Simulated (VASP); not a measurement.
# Ti₃Al: convergence, equation of state

Ti₃Al, P-6m2 (no. 187), 4 atoms in the cell. RevPBE; PAW potentials Ti_sv, Al (PBE set). VASP 6.6.1.

Wanted: equilibrium volume within 1 %; bulk modulus within 5 %.

What the run is for: equation of state.

Caution: the series after EDIFF ran at its loose choice, so their scatter is partly unfinished convergence.

The series start from Plane-wave cutoff (eV): 360; Smearing width (eV): 0.1; k-point mesh: 14 × 14 × 4; Volumes: 5 from 0.92 to 1.08; Precision mode (PREC): Accurate; Electronic threshold (eV): 1e-6; Aspherical gradient terms in the spheres (LASPH): yes; Start of each volume: each volume from scratch. Each series keeps the choices made before it, and each single choice may use up half of a tolerance. Times cover all steps of a run.

## Plane-wave cutoff (eV)

| Plane-wave cutoff (eV) | Equilibrium volume (Å³/atom) | Bulk modulus (GPa) | Time (s) |
|---|---|---|---|
| 220 | 17.61 | 122.3 | 25 |
| 280 | 17.53 | 105.8 | 30 |
| 320 | 17.53 | 105.7 | 38 |
| 360 | 17.5 | 105.9 | 47 |
| 410 | 17.47 | 105.1 | 48 |
| 480 | 17.46 | 105.3 | 64 |
| 580 | 17.46 | 105.3 | 68 |
| 720 (reference) | 17.46 | 105.4 | 101 |

Chosen: 280, the loosest value from which every tighter one stays within half of the tolerance.

## Smearing width (eV)

| Smearing width (eV) | Equilibrium volume (Å³/atom) | Bulk modulus (GPa) | Time (s) |
|---|---|---|---|
| 0.4 | 17.53 | 105.5 | 25 |
| 0.3 | 17.54 | 105.6 | 23 |
| 0.2 | 17.53 | 105.8 | 26 |
| 0.15 | 17.53 | 105.8 | 25 |
| 0.1 | 17.53 | 105.8 | 30 |
| 0.05 (reference) | 17.53 | 105.9 | 25 |

Chosen: 0.4.

These runs use the 14 × 14 × 4 mesh, and narrower widths need denser meshes.

## k-point mesh

| k-point mesh | Equilibrium volume (Å³/atom) | Bulk modulus (GPa) | Time (s) |
|---|---|---|---|
| 5 × 5 × 2 | 17.58 | 104.3 | 12 |
| 6 × 6 × 2 | 17.55 | 105.2 | 14 |
| 8 × 8 × 2 | 17.54 | 105.2 | 14 |
| 9 × 9 × 3 | 17.54 | 105.5 | 15 |
| 12 × 12 × 4 | 17.53 | 105.2 | 22 |
| 14 × 14 × 4 | 17.53 | 105.5 | 25 |
| 17 × 17 × 5 (reference) | 17.53 | 105.4 | 33 |

Chosen: 5 × 5 × 2.

## Volumes

| Volumes | Equilibrium volume (Å³/atom) | Bulk modulus (GPa) | Time (s) |
|---|---|---|---|
| 5 from 0.88 to 1.12 | 17.58 | 104.6 | 13 |
| 5 from 0.92 to 1.08 | 17.58 | 104.3 | 12 |
| 7 from 0.91 to 1.09 (reference) | 17.58 | 104.3 | 16 |

Chosen: 5 from 0.88 to 1.12.

## Precision mode (PREC)

| Precision mode (PREC) | Equilibrium volume (Å³/atom) | Bulk modulus (GPa) | Time (s) |
|---|---|---|---|
| SingleN | 17.7 | 104.3 | 10 |
| Normal | 17.6 | 104.2 | 11 |
| Accurate (reference) | 17.58 | 104.6 | 13 |

Chosen: Normal.

## Electronic threshold (eV)

| Electronic threshold (eV) | Equilibrium volume (Å³/atom) | Bulk modulus (GPa) | Time (s) |
|---|---|---|---|
| 0.001 | 17.6 | 104.2 | 8.7 |
| 0.0001 | 17.6 | 104.2 | 9.3 |
| 1e-5 | 17.6 | 104.2 | 9.4 |
| 1e-6 | 17.6 | 104.2 | 11 |
| 1e-7 (reference) | 17.6 | 104.2 | 11 |

Chosen: 0.001.

## Aspherical gradient terms in the spheres (LASPH)

| Aspherical gradient terms in the spheres (LASPH) | Equilibrium volume (Å³/atom) | Bulk modulus (GPa) | Time (s) |
|---|---|---|---|
| yes | 17.6 | 104.2 | 8.7 |
| no | 17.6 | 104.2 | 5.8 |

Chosen: yes; no would be accurate enough too and is faster here.

## Start of each volume

| Start of each volume | Equilibrium volume (Å³/atom) | Bulk modulus (GPa) | Time (s) |
|---|---|---|---|
| each volume from scratch | 17.6 | 104.2 | 8.7 |
| orbitals of the volume before (WAVECAR) | 17.6 | 104.3 | 7.5 |

Chosen: each volume from scratch; no other choice that stays within half of the tolerance saves 30 % of the time.

## All choices together

| Input | Equilibrium volume (Å³/atom) | Bulk modulus (GPa) | Time (s) |
|---|---|---|---|
| the program's defaults (naive) | 17.56 | 103.6 | 5.9 |
| chosen settings | 17.6 | 104.2 | 8.7 |
| reference settings throughout | 17.46 | 105.1 | 231 |

The tolerance is met.

## The input

INCAR:
```
SYSTEM = Ti3Al
GGA      = RE             ! functional
ISMEAR   = 1              ! smearing method
SIGMA    = 0.4            ! smearing width, eV
LWAVE    = .FALSE.        ! write WAVECAR
LCHARG   = .FALSE.        ! write CHGCAR
ISIF     = 2              ! what is computed and relaxed
NSW      = 0              ! ionic steps
PREC     = Normal         ! precision mode
LASPH    = .TRUE.         ! aspherical terms in the spheres
LREAL    = .FALSE.        ! projectors in reciprocal space
ALGO     = Normal         ! electronic algorithm
EDIFF    = 0.001          ! SCF threshold, eV
NELM     = 120            ! most SCF steps
GGA_COMPAT= .FALSE.      
ENCUT    = 280            ! plane-wave cutoff, eV
KPAR     = 4             
```

KPOINTS:
```
Automatic mesh
0
Gamma
  5 5 2
  0 0 0
```

POSCAR.step1:
```
Ti3Al
1.0
    2.8054167878      0.0000000000      0.0000000000
   -1.4027083939      2.4295622065      0.0000000000
    0.0000000000      0.0000000000      8.8414748190
Ti Al
3 1
Direct
    0.3333333333      0.6666666667      0.2494060000
    0.3333333333      0.6666666667      0.7505940000
    0.6666666667      0.3333333333      0.0000000000
    0.6666666667      0.3333333333      0.5000000000
```

POSCAR.step2:
```
Ti3Al
1.0
    2.8677796942      0.0000000000      0.0000000000
   -1.4338898471      2.4835700677      0.0000000000
    0.0000000000      0.0000000000      9.0380160492
Ti Al
3 1
Direct
    0.3333333333      0.6666666667      0.2494060000
    0.3333333333      0.6666666667      0.7505940000
    0.6666666667      0.3333333333      0.0000000000
    0.6666666667      0.3333333333      0.5000000000
```

POSCAR.step3:
```
Ti3Al
1.0
    2.9275422229      0.0000000000      0.0000000000
   -1.4637711114      2.5353259357      0.0000000000
    0.0000000000      0.0000000000      9.2263620000
Ti Al
3 1
Direct
    0.3333333333      0.6666666667      0.2494060000
    0.3333333333      0.6666666667      0.7505940000
    0.6666666667      0.3333333333      0.0000000000
    0.6666666667      0.3333333333      0.5000000000
```

POSCAR.step4:
```
Ti3Al
1.0
    2.9849595887      0.0000000000      0.0000000000
   -1.4924797943      2.5850508331      0.0000000000
    0.0000000000      0.0000000000      9.4073169995
Ti Al
3 1
Direct
    0.3333333333      0.6666666667      0.2494060000
    0.3333333333      0.6666666667      0.7505940000
    0.6666666667      0.3333333333      0.0000000000
    0.6666666667      0.3333333333      0.5000000000
```

POSCAR.step5:
```
Ti3Al
1.0
    3.0402491451      0.0000000000      0.0000000000
   -1.5201245725      2.6329329935      0.0000000000
    0.0000000000      0.0000000000      9.5815660533
Ti Al
3 1
Direct
    0.3333333333      0.6666666667      0.2494060000
    0.3333333333      0.6666666667      0.7505940000
    0.6666666667      0.3333333333      0.0000000000
    0.6666666667      0.3333333333      0.5000000000
```

Commands (each step's output is kept before the next begins):
```
cat potpaw_PBE.64/Ti_sv/POTCAR potpaw_PBE.64/Al/POTCAR > POTCAR
cp POSCAR.step1 POSCAR
mpirun -np 8 vasp_std > vasp.out
cp POSCAR.step2 POSCAR
mpirun -np 8 vasp_std > vasp.out
cp POSCAR.step3 POSCAR
mpirun -np 8 vasp_std > vasp.out
cp POSCAR.step4 POSCAR
mpirun -np 8 vasp_std > vasp.out
cp POSCAR.step5 POSCAR
mpirun -np 8 vasp_std > vasp.out
```

The naive input happens to agree within the tolerance here, in 5.9 s.

Limits: Every volume keeps the cell's shape and the atoms' fractional positions, so the modulus is that of a clamped cell, stiffer than the relaxed one, above all in layered crystals.

The chosen input took VASP 6.6.1 8.7 s on 8 cores (Intel Xeon 6975P-C (Granite Rapids)), a shared host.

## An input that fails: cutoff far too low, on coarse grids (PREC = Low)

The electronic steps end as usual, but the curve of energy over volume can't be fitted.

Changes against the starting input:
```
(all steps)
- PREC = Accurate
- NELM = 120
- ENCUT = 360
+ PREC = Low
+ NELM = 72
+ ENCUT = 160
```
